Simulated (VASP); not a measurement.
A run of VASP 6.6.1:

Contents of INCAR:

```
SYSTEM = Si2Ru
ALGO     = Fast           ! electronic algorithm
EDIFF    = 1E-4           ! SCF threshold, eV
EDIFFG   = -0.08          ! ionic threshold
ENCUT    = 520            ! plane-wave cutoff, eV
GGA      = PE             ! functional
IBRION   = 2              ! ionic algorithm
ISIF     = 3              ! what is computed and relaxed
ISMEAR   = 0              ! smearing method
LASPH    = .True.         ! aspherical terms in the spheres
LCHARG   = .False.        ! write CHGCAR
LREAL    = .False.        ! projectors in reciprocal space
LWAVE    = .False.        ! write WAVECAR
NELM     = 60             ! most SCF steps
NSW      = 24             ! ionic steps
PREC     = Normal         ! precision mode
SIGMA    = 0.15           ! smearing width, eV
```

The input KPOINTS:

```
k-points
0
Gamma
  7 7 4
  0 0 0
```

File POSCAR:

```
Si2Ru
1.0
    2.8000000000      0.0000000000      0.0000000000
    0.0000000000      2.8000000000      0.0000000000
    0.0000000000      0.0000000000      5.3300000000
Si Ru
2 1
Direct
    0.5000000000      0.5000000000      0.2700000000
    0.5000000000      0.5000000000      0.7300000000
    0.0000000000      0.0000000000      0.0000000000
```

Potentials or basis: VASP PAW PBE potentials, release 64 (Si, Ru_pv).

Launch:

```console
$ cat potpaw_PBE.64/Si/POTCAR potpaw_PBE.64/Ru_pv/POTCAR > POTCAR
$ mpirun -np 1 vasp_std > vasp.out
```

Hardware: 1 thread of Intel(R) Xeon(R) 6975P-C (Granite Rapids), with other jobs on the host.

Problem. How long does it take, and how much memory?

Solution. Run time: 13 s on 1 thread of Intel(R) Xeon(R) 6975P-C (Granite Rapids), on a shared host, peak memory 0.13 GiB. Counts: scf iterations 45, k points 30, ion steps 6.
